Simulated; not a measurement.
The calculation used an electronic-structure code, DFT PBE, scalar-relativistic, plane waves, PAW. Settings: cutoff 420 eV, Γ-centred meshes spaced at most about 0.3 Å⁻¹, and about 0.25 Å⁻¹ or finer for metals (2π included), Gaussian smearing. No cell keeps a magnetic moment.

Temperature and zero-point effects are left out.

Two forms of Ti₄NO₃ were relaxed alike.

A.

```yaml
crystal:
  lattice:
    - [2.84950, 0.00000, 0.00000]
    - [-1.42475, 2.46774, 0.00000]
    - [0.00000, 0.00000, 11.15125]
  atoms:
    - { symbol: Ti, position: [0.66667, 0.33333, 0.62632] }
    - { symbol: Ti, position: [0.66667, 0.33333, 0.37368] }
    - { symbol: Ti, position: [0.66667, 0.33333, 0.88097] }
    - { symbol: Ti, position: [0.66667, 0.33333, 0.11903] }
    - { symbol: N, position: [0.00000, 0.00000, 0.00000] }
    - { symbol: O, position: [0.00000, 0.00000, 0.75036] }
    - { symbol: O, position: [0.00000, 0.00000, 0.24964] }
    - { symbol: O, position: [0.00000, 0.00000, 0.50000] }
```

B.

```yaml
crystal:
  lattice:
    - [3.02021, 0.00000, 0.00000]
    - [0.00000, 3.02021, 0.00000]
    - [0.00000, 0.00000, 8.56944]
  atoms:
    - { symbol: Ti, position: [0.00000, 0.00000, 0.75985] }
    - { symbol: Ti, position: [0.50000, 0.50000, 0.00000] }
    - { symbol: Ti, position: [0.00000, 0.00000, 0.24015] }
    - { symbol: Ti, position: [0.50000, 0.50000, 0.50000] }
    - { symbol: N, position: [0.00000, 0.00000, 0.00000] }
    - { symbol: O, position: [0.50000, 0.50000, 0.25066] }
    - { symbol: O, position: [0.00000, 0.00000, 0.50000] }
    - { symbol: O, position: [0.50000, 0.50000, 0.74935] }
```

Question: Which form is favoured at zero pressure, and by what margin per atom?

Answer: A is lower, by 47 meV/atom. A has N and O ordered on tungsten carbide sites, space group P-6m2 (No. 187), 9.8 Å³/atom and no gap on its mesh; B has N and O ordered on rock salt sites, space group P4/mmm (No. 123), 9.8 Å³/atom and no gap. Counting N or O atoms around Ti (for each partner element, those within 1.25 times its shortest distance or 1.15 times the sum of covalent radii, where it is the nearest in units of that sum or under 1.3), A and B both have Ti 6. Both come from invented guesses.

Cells relaxed within their symmetry can be saddle points.
